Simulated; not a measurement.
In2GaN3 as one 6-atom ordering (I-4m2) on the zincblende lattice: a relaxation of cell and atoms (r2SCAN). It starts from the PBE minimum.

```yaml
crystal:
  lattice:
    - [-1.7193655641, 1.7193655641, 7.3739260245]
    - [1.7193655641, -1.7193655641, 7.3739260245]
    - [1.7193655641, 1.7193655641, -7.3739260245]
  atoms:
    - { symbol: Ga, position: [0.0, 0.0, 0.0] }
    - { symbol: "N", position: [0.4292491009, 0.9292491009, 0.5] }
    - { symbol: In, position: [0.3393115163, 0.3393115163, 0.0] }
    - { symbol: "N", position: [0.75, 0.25, 0.5] }
    - { symbol: In, position: [0.6606884837, 0.6606884837, 0.0] }
    - { symbol: "N", position: [0.0707508991, 0.5707508991, 0.5] }
kpoints:
  mp_grid: { grid: [10, 10, 10] }
hamiltonian:
  xc: r2scan
scf:
  occupations: { method: fermi_dirac, width: 0.02 }
relax:
  f_tol: 0.005
  cell: {}
```

The trajectory has 5 recorded frames, each with fractional positions and then forces in eV/Å along x, y and z. The last, and any step after a large change of cell, is solved on a basis re-selected at its cell; pressure is positive in compression.

Step 1: energy 0.0 meV/atom from step 1, largest force component 0.025 eV/Å, pressure -4.51 GPa; a = 7.764 Å, b = 7.764 Å, c = 7.764 Å, α = 154.41°, β = 154.41°, γ = 36.50°
```
Ga 0.0000 0.0000 0.0000     0.000   0.000   0.000
N  0.4292 0.9292 0.5000     0.000   0.000   0.020
In 0.3393 0.3393 0.0000     0.000   0.000   0.025
N  0.7500 0.2500 0.5000     0.000   0.000   0.000
In 0.6607 0.6607 0.0000     0.000   0.000  -0.025
N  0.0708 0.5708 0.5000     0.000   0.000  -0.020
```

**Question.** Estimate where the relaxation ends.

**Answer.**
Step 2: energy -6.3 meV/atom from step 1, largest force component 0.169 eV/Å, pressure -0.09 GPa; a = 7.684 Å, b = 7.684 Å, c = 7.684 Å, α = 154.40°, β = 154.40°, γ = 36.52°
```
Ga 0.0000 0.0000 0.0000     0.000   0.000   0.000
N  0.4288 0.9288 0.5000     0.000   0.000   0.169
In 0.3392 0.3392 0.0000     0.000   0.000   0.008
N  0.7500 0.2500 0.5000     0.000   0.000   0.000
In 0.6608 0.6608 0.0000     0.000   0.000  -0.008
N  0.0712 0.5712 0.5000     0.000   0.000  -0.169
```

Step 3: energy -6.7 meV/atom from step 1, largest force component 0.028 eV/Å, pressure -0.01 GPa; a = 7.690 Å, b = 7.690 Å, c = 7.690 Å, α = 154.44°, β = 154.44°, γ = 36.45°
```
Ga 0.0000 0.0000 0.0000     0.000   0.000   0.000
N  0.4296 0.9296 0.5000     0.000   0.000   0.022
In 0.3396 0.3396 0.0000     0.000   0.000  -0.028
N  0.7500 0.2500 0.5000     0.000   0.000   0.000
In 0.6604 0.6604 0.0000     0.000   0.000   0.028
N  0.0704 0.5704 0.5000     0.000   0.000  -0.022
```

Step 4: energy -6.7 meV/atom from step 1, largest force component 0.005 eV/Å, pressure 0.00 GPa; a = 7.689 Å, b = 7.689 Å, c = 7.689 Å, α = 154.44°, β = 154.44°, γ = 36.46°
```
Ga 0.0000 0.0000 0.0000     0.000   0.000   0.000
N  0.4296 0.9296 0.5000     0.000   0.000  -0.003
In 0.3395 0.3395 0.0000     0.000   0.000   0.005
N  0.7500 0.2500 0.5000     0.000   0.000   0.000
In 0.6605 0.6605 0.0000     0.000   0.000  -0.005
N  0.0704 0.5704 0.5000     0.000   0.000   0.003
```

Step 5: energy -6.5 meV/atom from step 1, largest force component 0.005 eV/Å, pressure 0.00 GPa; a = 7.689 Å, b = 7.689 Å, c = 7.689 Å, α = 154.44°, β = 154.44°, γ = 36.46°
```
Ga 0.0000 0.0000 0.0000     0.000   0.000   0.000
N  0.4296 0.9296 0.5000     0.000   0.000  -0.003
In 0.3395 0.3395 0.0000     0.000   0.000   0.005
N  0.7500 0.2500 0.5000     0.000   0.000   0.000
In 0.6605 0.6605 0.0000     0.000   0.000  -0.005
N  0.0704 0.5704 0.5000     0.000   0.000   0.003
```

In 4 steps the volume changed by -3.1 %; between the first SCF and the last, each on a basis chosen for its cell, the energy fell by 6.5 meV an atom. At the end: it is tetragonal, I-4m2 (No. 119); a = 3.402 Å, c = 14.605 Å in the conventional setting, 14.09 Å³ an atom. Ga is surrounded by 4 N at 1.99 Å; N is surrounded by 2 Ga at 1.99 Å and 2 In at 2.15 Å; In is surrounded by 4 N at 2.15 Å; N is surrounded by 4 In at 2.15 Å.

Command: `dft run input.yaml --threads 4 --pin off --max-ram 6451MiB --backend cpu --events-out ev --progress --plain --runs-dir out`. Wall time 59 s on 4 threads of Arm Neoverse V2 (shared host), load about 0.4 per core; peak host memory 0.72 GiB.

Spin-unpolarised throughout. Whether this structure exists isn't addressed.
